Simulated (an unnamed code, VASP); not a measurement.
# Al26WN27 (W_Al): VASP beside the unnamed code

Wanted: the spread between two codes on one cell, functional and k mesh. The cell is taken from a series of runs on this material, whose earlier steps may have relaxed, scaled, displaced or heated it; both programs get it as it stands.

Main program and level: unnamed code; plane waves, with VASP 6.6.1 beside it; r2SCAN.

### 1. Starting point

The cell holds 54 atoms: 26 Al, 27 N and 1 W. Its edges and angles: a = 9.269 Å, b = 9.269 Å, c = 9.269 Å, α = 60.0°, β = 60.0°, γ = 60.0°. It derives from AlN (AlN (F-43m)). Nearest the centre at fractional (0.333, 0.667, 0.667): W54 at 0.02 Å, N44 at 1.97 Å, N35 at 1.98 Å, N41 at 1.98 Å, N43 at 1.99 Å, Al16 at 3.12 Å, Al12 at 3.13 Å, Al26 at 3.13 Å.

Structure file:

```xyz
54
Lattice="0.0000 6.5542 6.5542 6.5542 0.0000 6.5542 6.5542 6.5542 0.0000" Properties=species:S:1:pos:R:3 pbc="T T T"
Al    6.5551   13.1040    6.5553
Al    2.1815    8.7309    6.5566
Al    4.3986   10.8883    6.5708
Al    8.7357   13.1054    8.7364
Al    4.3672    2.1827    2.1882
Al    6.5501    4.3657    2.1882
Al    4.3986    6.5654   10.8938
Al    6.5501    2.1827    4.3712
Al    8.7237   10.8850   10.8904
Al    6.5507    8.7312    2.1824
Al    2.1958    4.3339    2.2196
Al    4.3928    6.5368    2.2137
Al    2.1958    2.2141    4.3394
Al    4.3672    4.3657    4.3712
Al    6.5152    6.5392    4.3360
Al    4.3928    2.2082    6.5422
Al    6.5152    4.3306    6.5446
Al    6.5517   10.9217    4.3729
Al    2.1802    6.5498    4.3762
Al    4.3614    8.7314    4.3717
Al    8.7343   10.9250    6.5553
Al    4.3612    6.5512    6.5566
Al    6.5184    8.7685    6.5706
Al   10.9156   10.9204    8.7368
Al    6.5184    6.5652    8.7740
Al    8.7215    8.7627    8.7681
N     1.0911    1.0915    1.0970
N     3.2768    3.2790    1.0977
N     5.4595    5.4606    1.0976
N     3.2768    1.0922    3.2845
N     5.4615    3.2771    3.2825
N     7.6463    5.4618    3.2855
N     5.4595    1.0922    5.4661
N     7.6463    3.2801    5.4672
N     9.8852    5.4063    5.4117
N     1.0827    3.2743    3.2797
N     3.2767    5.4606    3.2805
N     5.4558    7.6505    3.2768
N     3.2767    3.2750    5.4660
N     5.4646    5.4618    5.4673
N     7.5907    7.7008    5.4115
N     5.4558    3.2713    7.6559
N     7.5907    5.4061    7.7063
N     9.8734    7.6890    7.6945
N     1.0897    5.4595    5.4650
N     3.2760    7.6458    5.4664
N     5.4586    9.8287    5.4578
N     3.2760    5.4609    7.6512
N     5.4636    7.6465    7.6519
N     7.6451    9.8292    7.6519
N     5.4586    5.4524    9.8341
N     7.6451    7.6464    9.8347
N     9.8349    9.8258    9.8312
W     8.7243    6.5399    6.5453
```

### 2. The unnamed code: single point, r2SCAN

The unnamed code runs on its PAW soft_1 files.

With cell and atoms fixed, the geometry can't cause a difference; cores, projectors, grids and the points listed under the comparison can.

Input file input.yaml:

```yaml
crystal:
  checkpoint: "../qp1_M2.relax.run"
  host: checkpoint
basis:
  ecutwfc: 500
  xc_grid: 2
hamiltonian:
  xc: r2scan
  pseudopotentials: { kind: paw, paw: { folder: soft_1 } }
kpoints:
  mp_grid: { grid: [2, 2, 2], shift: [0.5, 0.5, 0.5] }
scf:
  occupations: { method: fermi_dirac, width: 0.01 }
  max_iter: 100
output:
  forces: true
  eigenvalues: true
  charged_corrections: { defect_position: [0.333333, 0.666667, 0.666667] }
checkpoint:
  read: "../qp1_M2.relax.run"
  write: "../qp1_M2.point_neutral.run"
  compress: false
  write_wavefunctions: false
  write_every: 100000
magnetization:
  spin_polarized: true
  initial_magnetization: 1
  spin_locking: { lock_magnetization: hard }
```

The run is started by

```console
dft run input.yaml --threads 4 --pin off --max-ram 7536MiB --backend cpu --events-out ev --progress --plain --runs-dir out
```

Numbers of over 12 decimals in the logs are rounded to 6 here.

Output:

```text
Warning: This run holds its total moment fixed (magnetization.spin_locking.lock_magnetization: hard) and mixes its density by anderson or broyden (scf.mixing.algorithm, typed or taken by auto). Slabs with a fixed moment have converged under broyden above another state at the same moment, at the default mixing steps and at smaller ones, and under scf.lower_state_search: standard, light or off a state that such a mixer [...]
checkpoint.read: neither the saved density nor the saved orbitals are used: the state is of another total charge, and does not settle where this run's electrons and spins go. The run starts from its atoms. Which states do: the manual's quickstart, A charge series.
crystal.checkpoint: the structure is that of <dir>, a `relax` run, at its step 7: its result, under r2scan at a charge of 1 e; 54 atoms read, 1 with a starting moment; this deck's charge is 0 e; no density is read with it (checkpoint.read); crystal.structure_sha256 for this input is
Engine: dft, aarch64-unknown-linux-gnu
Pseudopotentials: kind: paw
Pseudopotential: Al, paw, valence charge 3, recommended cutoff 500 eV (meta_gga), soft_1/Al.paw
Pseudopotential: N, paw, valence charge 5, recommended cutoff 500 eV (meta_gga), soft_1/N.paw
Pseudopotential: W, paw, valence charge 14, recommended cutoff 500 eV (meta_gga), soft_1/W.paw
Functional definition: r2SCAN
  parameter k0 = 0.174
  parameter k1 = 0.065
  parameter a1 = 4.9479
  exchange = r2scan_x(k0 = k0, k1 = k1, a1 = a1)
  correlation = r2scan_c
Crystal: 54 atoms, lattice volume = 563.102 Å³
Basis set: ecut = 500 eV, 14331 PW (Γ), exchange–correlation on 144×144×144 points (8 copies of the dense FFT grid, shifted against one another)
Bands: 168, of which v1, the nominal top of the filled ones, is band 114 counted from 1 (113 counted from 0)
Symmetry: 1 space group operations
Space group: P1 (ITA 1), of the structure as read, at distance tolerance 8.3e-5 Å
Magnetic group: BNS 1.1 (UNI 1), of the structure as read, at distance tolerance 8.3e-5 Å
k-points: 4 of 8 (time reversal used)
Non-local potential: Al, projectors of the file, l = 0: 2, l = 1: 2, l = 2: 1
Non-local potential: N, projectors of the file, l = 0: 2, l = 1: 2, l = 2: 1
Non-local potential: W, projectors of the file, l = 0: 3, l = 1: 2, l = 2: 2, l = 3: 1
PAW form: soft (Blöchl's): semilocal exchange-correlation on the pseudo side does not see the compensation charge
PAW frozen core: Al, regenerated for the run's functional (the file was generated under x = pbe(κ = 0.804, μ = 0.219515), c = pbe(β = 0.066725))
PAW frozen core: N, regenerated for the run's functional (the file was generated under x = pbe(κ = 0.804, μ = 0.219515), c = pbe(β = 0.066725))
PAW frozen core: W, regenerated for the run's functional (the file was generated under x = pbe(κ = 0.804, μ = 0.219515), c = pbe(β = 0.066725))
PAW one-centre angular grid: Al, 302 points (default); XC on 160 Gauss nodes
PAW one-centre angular grid: N, 302 points (default); XC on 160 Gauss nodes
PAW one-centre angular grid: W, 590 points (default); XC on 160 Gauss nodes
Initial density: superposition of atomic densities (chi_scale 0.1, normalization cell, long waves kept (reshape's long-wave potential 0.03 eV rms))
Starting moments: Σ|m| = 3 μB on 54 of 54 sites
Initial wavefunctions: pseudopotential atomic-orbital guess
Functional: x = r2scan, c = r2scan; τ floored in thin density (d = 2e-4 eV/Å³)
SCF iter   1: F=—  HF=-34691.724304 eV  |F-HF|=—  |Δ(HF+E_count)|=         —  Δρ=4.32e-2 (↑4.32e-2 ↓4.23e-2)  dr2=5.01e1  dr2_τ=1.72e0  dr2_m=1.21e-1  M=1.000 μB ∫|m|=1.695 μB  β_m=1.00  ethr=3.10e-3  ⟨swp⟩=5.2  Hψ=5359  notcnv=0  defer=214
preconditioner: auto → Resta (q_TF=auto, 2.345 Å⁻¹)  ε∞=3.9  [insulator: Δε(μ)=0.106 eV  Ē_g=13.570 eV  σ=0.010 eV  W_gap=0.58  n_scr=112 (ndim 8)  ℏωp=23.2 eV  f_vac=0.000  D(μ)=17.83/eV (n_scr^D=136)  ε∞_Penn≈3.9]
spin=Collinear: Resta preconditioning applied to the charge; magnetization (m = ρ↑ − ρ↓) channel mixes plain (no charge-response kernel on spin).
SCF iter   2: F=—  HF=-34799.752464 eV  |F-HF|=—  |Δ(HF+E_count)|=    1.08e2  Δρ=3.14e-2 (↑3.14e-2 ↓3.08e-2)  dr2=2.69e1  dr2_τ=5.85e-2  dr2_m=2.03e-2  M=1.000 μB ∫|m|=1.843 μB  β_m=1.00  ethr=3.10e-3  ⟨swp⟩=2.0  Hψ=2461  notcnv=0  defer=388  κ⁻¹=1.0e0(r=1)
[...]
atom  10  N     -0.05016220    -0.04956904    -0.05071770
  atom  11  Al     0.14625274     0.14436624    -0.01028225
  atom  12  N     -0.09534985    -0.09455657    -0.38057162
  atom  13  Al    -0.26675128    -0.12113917     0.37359844
  atom  14  N      0.12838839     0.00410232    -0.11202699
  atom  15  Al     0.14720601    -0.00927157     0.14485524
  atom  16  N     -0.09518198    -0.37920292    -0.09535732
  atom  17  Al     0.00584972     0.51346526     0.51539145
  atom  18  N      0.53679602    -0.53964949    -0.54001315
  atom  19  Al     0.00806247     0.05213629     0.04946835
  atom  20  N     -0.04143873    -0.02338456    -0.02542619
  atom  21  Al    -0.12245830     0.37700382    -0.26660230
  atom  22  N      0.00297843    -0.11032623     0.12877725
  atom  23  Al    -0.28503266     0.16048813    -0.28192316
  atom  24  N     -0.03189523     0.00480079    -0.02932420
  atom  25  Al    -0.12387764    -0.26429189     0.37496401
  atom  26  N      0.00336844     0.12978594    -0.11247714
  atom  27  Al    -0.00974716     0.14594901     0.14605470
  atom  28  N     -0.37942489    -0.09543800    -0.09537733
  atom  29  Al     0.51367408     0.00866874     0.51590829
  atom  30  N     -0.53987081     0.53608189    -0.53832062
  atom  31  Al    -0.28359888    -0.28238264     0.16404006
  atom  32  N     -0.03056812    -0.02900395     0.00497627
  atom  33  Al     0.51346296     0.51536001     0.00914820
[...]
atom  47  Al     0.37673145    -0.26825919    -0.11777819
  atom  48  N     -0.11063957     0.12954024     0.00127677
  atom  49  Al     0.05307246     0.00765471     0.04566669
  atom  50  N     -0.02293622    -0.04032177    -0.02766341
  atom  51  Al     0.37683244    -0.11872262    -0.26815213
  atom  52  N     -0.11083635     0.00203305     0.12716348
  atom  53  Al     0.15684257    -0.28545790    -0.28515084
  atom  54  N      0.00455603    -0.03245010    -0.03158552
  max |Σ_I F_I| component: 1.72e-2 eV/Å
--- Band table (eV; the first three rows and the last of 8) ---
  k-point 0 ↑: bands = [... 110 lower, 6.9643, 6.9644, 10.2067, 10.2070, 11.6795, 11.7224, 11.7227, 12.3441, ... 50 higher]
  k-point 1 ↑: bands = [... 110 lower, 6.8181, 6.9153, 10.2792, 10.3521, 11.0745, 11.7079, 11.7414, 12.2123, ... 50 higher]
  k-point 2 ↑: bands = [... 110 lower, 6.8181, 6.9153, 10.2791, 10.3523, 11.0747, 11.7077, 11.7413, 12.2123, ... 50 higher]
  k-point 3 ↓: bands = [... 110 lower, 6.8232, 6.9254, 10.9434, 11.5655, 11.6557, 12.1335, 12.2486, 12.2497, ... 50 higher]
```

The job ended after 2.5 min (4 threads of Arm Neoverse V1, shared host; peak memory 3.1 GiB).

### 3. VASP: single point, r2SCAN

The same cell, functional, mesh and smearing now go to VASP, with its own data sets.

Lines of VASP's logs that name or quote its potential files are left out.

Input file INCAR:

```
SYSTEM = Al26WN27
PREC = Accurate
ENCUT = 580
EDIFF = 1E-06
NELM = 200
ISMEAR = -1
SIGMA = 0.01
LREAL = Auto
ALGO = Normal
METAGGA = R2SCAN
LASPH = .TRUE.
NBANDS = 152
ISPIN = 2
MAGMOM = -0 -0 0 -0 -0 -0 0 -0 0 -0 0 0 0 -0 0 0 0 -0 -0 -0 -0 -0 0 -0 0 0 -0 0 0 0 -0 -0 0 -0 0.02 0 0 0 0 -0 0.02 0 0.02 0.03 -0 -0 0 -0 0 0 0 0 0 0.68
LMAXMIX = 4
LORBIT = 11
LWAVE = .FALSE.
LCHARG = .FALSE.
ISIF = 2
ISYM = 0
NUPDOWN = 1
GGA_COMPAT = .FALSE.
LMIXTAU = .TRUE.
KPAR = 4
```

Input file POSCAR:

```
Al26WN27
1.0
    0.0000000000      6.5541898631      6.5541898631
    6.5541898631      0.0000000000      6.5541898631
    6.5541898631      6.5541898631      0.0000000000
Al N W
26 27 1
Direct
    0.9996801635      0.0004854234      0.9996551793
    0.9998229236      0.0005484437      0.3322923846
    0.9963541084      0.0061857146      0.6649245449
    0.9998229236      0.3331226286      0.9997181996
    0.0002796476      0.3335773264      0.3327470824
    0.0002886029      0.3335709167      0.6658103492
    0.9963541084      0.6657547890      0.0053554705
    0.0002886029      0.6666405932      0.3327406727
    0.9956807312      0.6659196079      0.6650893638
    0.3328341877      0.0001503974      0.9993201534
    0.3324367406      0.0062153453      0.3288104094
    0.3324325849      0.0053156755      0.6649097224
    0.3324367406      0.3296406535      0.0053851013
    0.3333464709      0.3335783044      0.3327480603
    0.3326138602      0.3289550692      0.6650943455
    0.3324325849      0.6657399665      0.0044854314
    0.3326138602      0.6659245895      0.3281248251
    0.6669650941      0.0002277377      0.9993974936
    0.6671979964      0.0004979461      0.3321378784
    0.6668775305      0.0001311229      0.6653069487
    0.6671979964      0.3329681224      0.9996677020
    0.6672569058      0.3331149629      0.3322847188
    0.6729106478      0.3295963684      0.6649404806
    0.6668775305      0.6661371927      0.9993008788
    0.6729106478      0.6657707247      0.3287661243
    0.6720382199      0.6657519480      0.6649217039
    0.0837168925      0.0836539340      0.0828236900
    0.0839110409      0.0835664907      0.4163836757
    0.0838215156      0.0836453587      0.7493285441
    0.0839110409      0.4172139198      0.0827362466
    0.0837671364      0.4170578426      0.4162275986
    0.0839940880      0.4172952391      0.7493353587
    0.0838215156      0.7501587881      0.0828151147
    0.0839940880      0.7501656028      0.4164649950
    0.0711590570      0.7545289144      0.7536986702
    0.4173879449      0.0830090076      0.0821787635
    0.4168626584      0.0836506253      0.4162850276
    0.4174017554      0.0825501309      0.7498681018
    0.4168626584      0.4171152716      0.0828203813
    0.4168707181      0.4172932523      0.4164630082
    0.4212320038      0.4044305970      0.7537144471
    0.4174017554      0.7506983459      0.0817198869
    0.4212320038      0.7545446912      0.4036003530
    0.4203519384      0.7536278711      0.7527976270
    0.7502677507      0.0835447567      0.0827145127
    0.7503717836      0.0836531883      0.4161778185
    0.7497420958      0.0829766583      0.7498575506
    0.7503717836      0.4170080625      0.0828229442
    0.7502667129      0.4172174069      0.4163871629
    0.7503620957      0.4171153522      0.7493251919
    0.7497420958      0.7506877947      0.0821464143
    0.7503620957      0.7501554360      0.4162851081
    0.7492968044      0.7506946432      0.7498643992
    0.3326798387      0.6659669818      0.6651367377
```

Input file KPOINTS:

```
Points of the shifted mesh
8
Reciprocal
 0.2500000000  0.2500000000  0.2500000000 1
 0.2500000000  0.2500000000  0.7500000000 1
 0.2500000000  0.7500000000  0.2500000000 1
 0.2500000000  0.7500000000  0.7500000000 1
 0.7500000000  0.2500000000  0.2500000000 1
 0.7500000000  0.2500000000  0.7500000000 1
 0.7500000000  0.7500000000  0.2500000000 1
 0.7500000000  0.7500000000  0.7500000000 1
```

Potentials, in the order of the species: Al, N and W (PBE family, release 64).

The run is started by

```console
mpirun -np 8 vasp_std
```

Output:

```text
[banner, memory and clock lines left out]
running    8 mpi-ranks, on    1 nodes
[...]
|                                                                             |
|           W    W    AA    RRRRR   N    N  II  N    N   GGGG   !!!           |
|           W    W   A  A   R    R  NN   N  II  NN   N  G    G  !!!           |
|           W    W  A    A  R    R  N N  N  II  N N  N  G       !!!           |
|           W WW W  AAAAAA  RRRRR   N  N N  II  N  N N  G  GGG   !            |
|           WW  WW  A    A  R   R   N   NN  II  N   NN  G    G                |
|           W    W  A    A  R    R  N    N  II  N    N   GGGG   !!!           |
|                                                                             |
|     For optimal performance we recommend to set                             |
|       NCORE = 2 up to number-of-cores-per-socket                            |
|     NCORE specifies how many cores store one orbital (NPAR=cpu/NCORE).      |
|     This setting can greatly improve the performance of VASP for DFT.       |
[...]
|                                                                             |
|     You enforced a specific xc type in the INCAR file but a different       |
|     [... a line on the potential file left out ...]
|     I HOPE YOU KNOW WHAT YOU ARE DOING!                                     |
|                                                                             |

 LDA part: xc-table for (None), standard interpolation
 POSCAR, INCAR and KPOINTS ok, starting setup
[...]
entering main loop
       N       E                     dE             d eps       ncg     rms          rms(c)
DAV:   1     0.846590126330E+03    0.84659E+03   -0.11204E+05  4864   0.147E+03
DAV:   2    -0.560757247299E+03   -0.14073E+04   -0.13429E+04  6024   0.301E+02
DAV:   3    -0.673118873398E+03   -0.11236E+03   -0.11091E+03  5904   0.918E+01
DAV:   4    -0.675300404663E+03   -0.21815E+01   -0.21661E+01  5752   0.143E+01
[...]
DAV:  20    -0.555485436239E+03   -0.31229E-05   -0.38986E-06  4296   0.607E-03    0.537E-03
DAV:  21    -0.555485438228E+03   -0.19892E-05   -0.13466E-06  4000   0.376E-03    0.248E-03
DAV:  22    -0.555485437493E+03    0.73530E-06   -0.50315E-07  3088   0.204E-03
   1 F= -.55548544E+03 E0= -.55548539E+03  d E =-.903045E-04  mag=     1.0000
```

Hardware: 8 MPI ranks of AMD EPYC 9R14 (Zen 4), shared host.

Parts of OUTCAR (step 3):

```text
  FREE ENERGIE OF THE ION-ELECTRON SYSTEM (eV)
  ---------------------------------------------------
  free  energy   TOTEN  =      -555.4854374932 eV

  energy  without entropy=     -555.4853471887  energy(sigma->0) =     -555.48539234

 magnetization (x)
# of ion       s       p       d       tot
------------------------------------------
    1       -0.000  -0.002   0.000  -0.002
    2       -0.000  -0.002   0.000  -0.003
    3        0.003   0.001   0.000   0.004
    4       -0.000  -0.002   0.000  -0.003
    5       -0.001  -0.003   0.000  -0.004
    6       -0.001  -0.003   0.000  -0.004
    7        0.003   0.001   0.000   0.004
    8       -0.001  -0.003   0.000  -0.004
    9        0.003   0.001   0.000   0.003
   10       -0.000  -0.002   0.000  -0.002
   11        0.003   0.001   0.000   0.004
   12        0.003   0.001   0.000   0.004
   13        0.003   0.001   0.000   0.004
[...]
--------------------------------------------------
tot          0.024   0.050   1.367   1.441
```

The cell holds one magnetic atom, so no antiferromagnetic order fits into it. The data set W keeps the semicore shell frozen, which is cheaper and a little less accurate.

### 4. Differences

Known differences besides the potentials themselves: VASP starts from the moments at which the unnamed code ended; VASP keeps PBE cores, the unnamed code makes them for the functional; the data sets hold 227 valence electrons in the unnamed code (on its PAW soft_1 files) and 219 in VASP; the cutoff is 500 eV in the unnamed code and 580 eV in VASP (PREC = Accurate, projectors in real space); site moments are counted in spheres of each program's own size. Total energies have different zeros and are not compared.

Compared:

```
                             quantity  unnamed  VASP  difference
total moment, fixed by the input (μB)    1.00  1.00        0.00
                   moment on W54 (μB)    0.68  1.34       -0.65
```

Forces on 7 of the 54 atoms, those with the largest forces and the largest differences (eV/Å; atoms numbered as in POSCAR):

| atom | unnamed code x, y, z | VASP x, y, z |
| --- | --- | --- |
| Al9 | 0.006, 0.513, 0.515 | 0.008, 0.522, 0.526 |
| Al15 | 0.514, 0.009, 0.516 | 0.529, 0.003, 0.527 |
| Al17 | 0.513, 0.515, 0.009 | 0.531, 0.525, 0.006 |
| N35 | 0.537, -0.540, -0.540 | 0.615, -0.617, -0.618 |
| N41 | -0.540, 0.536, -0.538 | -0.618, 0.614, -0.618 |
| N43 | -0.541, -0.539, 0.535 | -0.618, -0.617, 0.614 |
| N44 | 0.525, 0.525, 0.522 | 0.600, 0.597, 0.598 |

The forces differ by 22 meV/Å r.m.s., which is 9.0 % of the r.m.s. force of 0.240 eV/Å (both taken over all components). The total moments and the pattern agree; the site moments differ because the programs count them in spheres of different size.

### 5. Summary of results

* r.m.s. force difference (single point, r2SCAN): 9.0 % of the r.m.s. force

**Reading.** The r.m.s. force difference is 9.0 % of the r.m.s. force (single point, r2SCAN), beyond the 3 % picked in this series as the mark of a large difference. The data sets hold unlike numbers of valence electrons (227 in the unnamed code and 219 in VASP), so part of the differences may come from the potentials. What causes the difference of the single point, r2SCAN pair stays open here. How closely two codes agree says nothing of how well the functional describes the real material.

[Lines on the potential files, build, host, timing and source positions are cut from VASP's logs without a mark.]

[Logs are printed without paths, hosts, clocks, repeated set-up lines and the standing remarks that a program may print on its own settings, such as how far it seeks lower states.]

[Hosts, paths, dates, database ids (printed as entryN), source tags and the programs' standing remarks are cut or masked in the printed files.]

[VASP runs that did not converge can be left out without a line of their own.]
